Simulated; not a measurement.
## MgSe (rocksalt): gap against strain (uniaxial along z, other directions held)

MgSe built on the rocksalt prototype, relaxed with r2SCAN, then strained (uniaxial along z, other directions held; changes of length per length, axes as in the cell below) with the atoms relaxed again within the symmetry that is left. The symmetry is Fm-3m (No. 225, cubic); a = 5.473 Å in the conventional setting, 20.49 Å³ an atom. Mg has 6 Se at 2.74 Å; Se has 6 Mg at 2.74 Å. Calculated for a static, non-magnetic cell.

```
Mg Se
1.0
     0.00000    2.73627    2.73627
     2.73627    0.00000    2.73627
     2.73627    2.73627    0.00000
Mg Se
1 1
Direct
  0.00000 0.00000 0.00000
  0.50000 0.50000 0.50000
```

Gaps are the least over each mesh (PBE 8×8×8, r2SCAN 8×8×8, HSE06 6×6×6 when unstrained) and the special points, which keep their unstrained names; stress is the change from the unstrained cell, compression positive.

```csv
strain (%),"gap, PBE (eV)","gap, r2SCAN (eV)","gap, HSE06 (eV)","edges, HSE06","stress along the strain, r2SCAN (GPa)","energy rise, r2SCAN (meV/atom)"
-5.0,1.666,2.332,2.509,Γ → X,+8.42,24.3
-4.0,1.691,2.358,2.535,Γ → X,+6.34,14.9
-3.61,1.702,2.369,2.546,Γ → X,+5.59,11.9
-1.0,1.775,2.446,2.624,Γ → X,+1.32,0.8
0.0,1.805,2.477,2.656,Γ → X,0.00,0.0
+3.05,1.626,2.293,2.456,Γ → X,-3.17,6.6
```

Between zero and the nearest strains the slope of the HSE06 gap against strain is +0.032 eV per percent for negative and -0.065 for positive strain; it falls either way, as happens when edge states split or other valleys take over.

Spin-orbit coupling is left out.

The meshes of the hybrids are coarse, so their gaps aren't converged to the digits shown.

Wall-clock times with 2 atoms in the input: PBE single point (6 runs), 0.84 to 3.2 s each; r2SCAN single point (6 runs), 1.8 to 6 s each; HSE06 single point (6 runs), 20 to 81 s each. They ran on 2 to 4 threads of Arm Neoverse N1 or Arm Neoverse V1 (where recorded). Launch command of the longest: `dft run input.yaml --threads 2 --pin off --max-ram 2211MiB --backend cpu --events-out ev --progress --plain --runs-dir out`. This isn't a like-for-like benchmark. Some hosts were shared with other jobs. The program was a development build.
